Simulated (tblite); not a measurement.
# BP at GFN1-xTB (tblite): moving one setting at a time

Which settings matter? One reference run, then one change at a time; some changes are unwise on purpose.

Program: tblite 0.8.0. Level of theory: GFN1-xTB (tblite), atoms fixed, no spin polarisation. These are calculated values, not measurements.

### 1 Starting point

Symmetry: P6_3mc, No. 186, hexagonal system. Conventional cell: a = 3.191 Å, b = 3.191 Å, c = 5.295 Å, α = 90.00°, β = 90.00°, γ = 120.00°. B (site symmetry 3m) has 4 P at 1.96 to 1.98 Å as nearest neighbours. P (site symmetry 3m) has 4 B at 1.96 to 1.98 Å as nearest neighbours.

Structure file:

```xyz
4
Lattice="3.1908 0.0000 0.0000 -1.5954 2.7633 0.0000 0.0000 0.0000 5.2954" Properties=species:S:1:pos:R:3 pbc="T T T"
B     0.0000    1.8422    0.0023
B     1.5954    0.9211    2.6500
P     0.0000    1.8422    1.9835
P     1.5954    0.9211    4.6312
```

The structure type (wurtzite) is imposed and need not be the compound's stable one.

### 2 The reference run

The input, run.py:

```python
import json
from ase import Atoms
from ase.build import make_supercell
from ase.units import Bohr, GPa, Hartree
from tblite.interface import Calculator

atoms = Atoms(['B', 'B', 'P', 'P'],
              cell=[[3.19081306, 0.0, 0.0], [-1.59540653, 2.76332517, 0.0], [0.0, 0.0, 5.29537164]],
              scaled_positions=[[0.333333333, 0.666666667, 0.000430169], [0.666666667, 0.333333333, 0.500430169], [0.333333333, 0.666666667, 0.374569831], [0.666666667, 0.333333333, 0.874569831]],
              pbc=True)
cluster = make_supercell(atoms, [[3, 0, 0], [0, 3, 0], [0, 0, 2]])
calc = Calculator('GFN1-xTB', cluster.numbers, cluster.positions / Bohr, lattice=cluster.cell[:] / Bohr, periodic=cluster.pbc)
calc.set('temperature', 0.02 / Hartree)
calc.set('max-iter', 150)
res = calc.singlepoint()
levels = res.get('orbital-energies') * Hartree
nv = round(res.get('orbital-occupations').sum() / 2)
cells = len(cluster) // len(atoms)
out = {'energy_per_cell': res.get('energy') * Hartree / cells, 'homo': levels[nv - 1], 'lumo': levels[nv],
       'stress': (-res.get('virial') * Hartree / cluster.get_volume() / GPa).tolist(), 'charges': res.get('charges')[:len(atoms)].tolist(), 'electrons': 2 * nv / cells}
json.dump(out, open('results.json', 'w'))
for key, value in out.items():
    print(key, value)
```

Launch:

```
$ python run.py
```

Output:

```text
------------------------------------------------------------
  cycle        total energy    energy error   density error
------------------------------------------------------------
      1     -146.3597294084  -1.4696248E+02   6.7744399E-01
      2     -146.3672755996  -7.5461911E-03   3.9467640E-01
      3     -146.1233197570   2.4395584E-01   1.1877206E-01
      4     -146.3915884583  -2.6826870E-01   5.3471729E-04
      5     -146.3915863035   2.1547652E-06   5.8479201E-04
      6     -146.3915885612  -2.2576804E-06   1.3443042E-05
      7     -146.3915885771  -1.5867727E-08   5.0521780E-06
------------------------------------------------------------

 total:                                   3.239 sec
energy_per_cell -221.30655708280716
homo -8.122816484172986
lumo -5.472476161442408
stress [[7.7665732799102525, -1.3195485743040904e-06, 7.99907074212906e-09], [-1.319548574503635e-06, 7.766571577974658, -4.618257833736578e-09], [7.99907115386682e-09, -4.618257937444944e-09, 1.8655453722955597]]
charges [0.008242009702184694, 0.008245928125415691, -0.008249568782819447, -0.008259748578000728]
electrons 16.0
```

Run time: 4.2 s. Hardware: 1 thread of Arm Neoverse N1, shared host; peak memory 0.12 GiB.

Gap 2.65 eV; pressure 5.8 GPa. The 72 atoms of the cluster fold only a few k-points onto the zone centre, so gap and energy may not be converged in the cluster's size.

### 3 Change: accuracy = 10.0

Edit run.py of step 2 so:

```diff
@@ -14,2 +14,3 @@
 calc.set('max-iter', 150)
+calc.set('accuracy', 10.0)
 res = calc.singlepoint()
```

Launch:

```
$ python run.py
```

Output:

```text
------------------------------------------------------------
  cycle        total energy    energy error   density error
------------------------------------------------------------
      1     -146.3597298640  -1.4696248E+02   6.7744400E-01
      2     -146.3672760455  -7.5461815E-03   3.9467641E-01
      3     -146.1233205360   2.4395551E-01   1.1877197E-01
      4     -146.3915888663  -2.6826833E-01   5.3471589E-04
      5     -146.3915867115   2.1547535E-06   5.8479082E-04
      6     -146.3915889692  -2.2576708E-06   1.3443042E-05
------------------------------------------------------------

 total:                                   2.527 sec
energy_per_cell -221.30655767560313
homo -8.122817773520243
lumo -5.4724758460630145
stress [[7.766504141685229, -1.319351475718727e-06, 7.960845673299008e-09], [-1.3193514758912752e-06, 7.766502439977252, -4.596197762346085e-09], [7.960845383122574e-09, -4.596198244007504e-09, 1.8654901791135383]]
charges [0.008254268318306224, 0.008242151518113916, -0.008227267502737418, -0.008214395288377155]
electrons 16.0
```

Run time: 3.4 s. Hardware: 1 thread of Arm Neoverse N1, shared host; peak memory 0.12 GiB.

Against the reference run the gap moves by 0.00 eV and the energy by 0.0 meV/atom.

### 4 Change: mixer-damping = 0.1

Edit run.py of step 3 so:

```diff
@@ -14,3 +14,3 @@
 calc.set('max-iter', 150)
-calc.set('accuracy', 10.0)
+calc.set('mixer-damping', 0.1)
 res = calc.singlepoint()
```

Launch:

```
$ python run.py
```

Output:

```text
------------------------------------------------------------
  cycle        total energy    energy error   density error
------------------------------------------------------------
      1     -146.3597294084  -1.4696248E+02   6.7744399E-01
      2     -146.3826608365  -2.2931428E-02   6.0600596E-01
      3     -146.2962452170   8.6415619E-02   7.1397156E-02
      4     -146.3914806637  -9.5235447E-02   1.7696868E-03
      5     -146.3915873676  -1.0670397E-04   5.1872435E-04
      6     -146.3915884859  -1.1182289E-06   8.4347001E-05
      7     -146.3915885795  -9.3615483E-08   4.4151820E-07
------------------------------------------------------------

 total:                                   3.244 sec
energy_per_cell -221.30655708649593
homo -8.12281660872825
lumo -5.4724803494026535
stress [[7.76662046381315, -1.3200440825725186e-06, 7.992758581041996e-09], [-1.3200440825560887e-06, 7.766618761305329, -4.614619935744164e-09], [7.992758938785836e-09, -4.614619526515317e-09, 1.8655914026168028]]
charges [0.00825077947419528, 0.00825112182131127, -0.00825097837663838, -0.008250969102212652]
electrons 16.0
```

Wall time 4.1 s (1 thread of Arm Neoverse N1, shared host); peak memory 0.12 GiB.

Against the reference run the gap moves by 0.00 eV and the energy by 0.0 meV/atom.

### 5 Change: temperature = 0.3

Edit run.py of step 4 so:

```diff
@@ -12,5 +12,4 @@
 calc = Calculator('GFN1-xTB', cluster.numbers, cluster.positions / Bohr, lattice=cluster.cell[:] / Bohr, periodic=cluster.pbc)
-calc.set('temperature', 0.02 / Hartree)
+calc.set('temperature', 0.3 / Hartree)
 calc.set('max-iter', 150)
-calc.set('mixer-damping', 0.1)
 res = calc.singlepoint()
```

Launch:

```
$ python run.py
```

Output:

```text
------------------------------------------------------------
  cycle        total energy    energy error   density error
------------------------------------------------------------
      1     -146.3626250356  -1.4696538E+02   6.7709268E-01
      2     -146.3699558618  -7.3308262E-03   3.9452790E-01
      3     -146.1293389653   2.4061690E-01   1.1777158E-01
      4     -146.3938225360  -2.6448357E-01   5.2181981E-04
      5     -146.3938204768   2.0591375E-06   5.6898304E-04
      6     -146.3938226205  -2.1436921E-06   1.4088643E-05
      7     -146.3938226394  -1.8852944E-08   4.8615204E-06
------------------------------------------------------------

 total:                                   3.274 sec
energy_per_cell -221.30993441239505
homo -8.12264095796343
lumo -5.471673258182085
stress [[7.7914796800919985, -1.336501523172842e-06, 8.088156951682714e-09], [-1.3365015241552947e-06, 7.7914779611198215, -4.669705180255112e-09], [8.088157525399055e-09, -4.669705436941921e-09, 1.847625829210122]]
charges [0.008242377627722286, 0.008245627482242224, -0.008248923105153336, -0.008259657734061954]
electrons 16.0
```

It took 4.2 s on 1 thread of Arm Neoverse N1, shared host; peak memory 0.12 GiB.

Against the reference run the gap moves by 0.00 eV and the energy by -0.8 meV/atom.

### 6 Change: accuracy = 1000.0

Edit run.py of step 5 so:

```diff
@@ -12,4 +12,5 @@
 calc = Calculator('GFN1-xTB', cluster.numbers, cluster.positions / Bohr, lattice=cluster.cell[:] / Bohr, periodic=cluster.pbc)
-calc.set('temperature', 0.3 / Hartree)
+calc.set('temperature', 0.02 / Hartree)
 calc.set('max-iter', 150)
+calc.set('accuracy', 1000.0)
 res = calc.singlepoint()
```

Launch:

```
$ python run.py
```

Output:

```text
------------------------------------------------------------
  cycle        total energy    energy error   density error
------------------------------------------------------------
      1     -146.3613190748  -1.4696407E+02   6.7757716E-01
      2     -146.3690432418  -7.7241670E-03   3.9464250E-01
      3     -146.1212297280   2.4781351E-01   1.1984577E-01
      4     -146.3938407218  -2.7261099E-01   5.3482304E-04
      5     -146.3938385707   2.1510902E-06   5.8801447E-04
------------------------------------------------------------

 total:                                   1.585 sec
energy_per_cell -221.30995849651998
homo -8.122580727211343
lumo -5.504531277957988
stress [[7.6089479366047925, -1.2413298344510288e-06, 7.593286778969321e-09], [-1.2413298363333982e-06, 7.608946325241823, -4.3839817526232575e-09], [7.593287028715346e-09, -4.383981766325625e-09, 1.8628214011536919]]
charges [0.007501157512178835, 0.007503861364502207, -0.007506576249468835, -0.007508033714591883]
electrons 16.0
```

Wall time 2.5 s (1 thread of Arm Neoverse N1, shared host); peak memory 0.12 GiB.

Against the reference run the gap moves by -0.03 eV and the energy by -0.9 meV/atom.

### 7 Change: cluster = 1x1x1

Edit run.py of step 6 so:

```diff
@@ -10,3 +10,3 @@
               pbc=True)
-cluster = make_supercell(atoms, [[3, 0, 0], [0, 3, 0], [0, 0, 2]])
+cluster = make_supercell(atoms, [[1, 0, 0], [0, 1, 0], [0, 0, 1]])
 calc = Calculator('GFN1-xTB', cluster.numbers, cluster.positions / Bohr, lattice=cluster.cell[:] / Bohr, periodic=cluster.pbc)
@@ -14,3 +14,2 @@
 calc.set('max-iter', 150)
-calc.set('accuracy', 1000.0)
 res = calc.singlepoint()
```

Launch:

```
$ python run.py
```

Output:

```text
------------------------------------------------------------
  cycle        total energy    energy error   density error
------------------------------------------------------------
      1     -7.253479597267  -7.2869658E+00   9.8855683E-01
      2     -7.252449033641   1.0305636E-03   5.6365844E-01
      3     -7.208029454819   4.4419579E-02   2.4326136E-01
      4     -7.255223866400  -4.7194412E-02   6.1263627E-03
      5     -7.255258666916  -3.4800516E-05   4.9782172E-04
      6     -7.255258782566  -1.1564986E-07   6.8671105E-05
      7     -7.255258782264   3.0220804E-10   1.9706532E-05
------------------------------------------------------------

 total:                                   0.147 sec
energy_per_cell -197.425647430855
homo -8.134423685314983
lumo -5.4663552378735085
stress [[107.93400159468314, -5.365554618987143e-06, 3.9970622135313487e-08], [-5.3655546210652795e-06, 107.93399528856533, -2.307663509630589e-08], [3.997062229195619e-08, -2.3076636277682234e-08, 13.295910275145848]]
charges [-0.0322184057180499, -0.0321912964897888, 0.03217455565411004, 0.03223514655372772]
electrons 16.0
```

It took 1 s on 1 thread of Arm Neoverse N1, shared host; peak memory 0.096 GiB.

Against the reference run the gap moves by +0.02 eV and the energy by +5970.2 meV/atom. One cell at the zone centre alone can't describe the crystal.

### 8 Results

| change | ends | gap (eV) | energy (meV/atom) | pressure (GPa) | time |
| --- | --- | --- | --- | --- | --- |
| none | converged | 2.65 | 0 | 5.8 | 4.2 s |
| accuracy = 10.0 | converged | 0.00 | 0.0 | 0.0 | 3.4 s |
| mixer-damping = 0.1 | converged | 0.00 | 0.0 | 0.0 | 4.1 s |
| temperature = 0.3 | converged | 0.00 | -0.8 | 0.0 | 4.2 s |
| accuracy = 1000.0 | converged | -0.03 | -0.9 | -0.1 | 2.5 s |
| cluster = 1x1x1 | converged | +0.02 | +5970.2 | +70.6 | 1 s |

The first row holds values, the others changes from it. Keys are the program's: temperature in eV (tblite) or K (CP2K), cutoffs in Ry, CUTOFP in Å. Among the numerical settings, cluster = 1x1x1 moves the energy most (+5970.2 meV/atom). The changed runs test settings; they are no properties of the crystal.
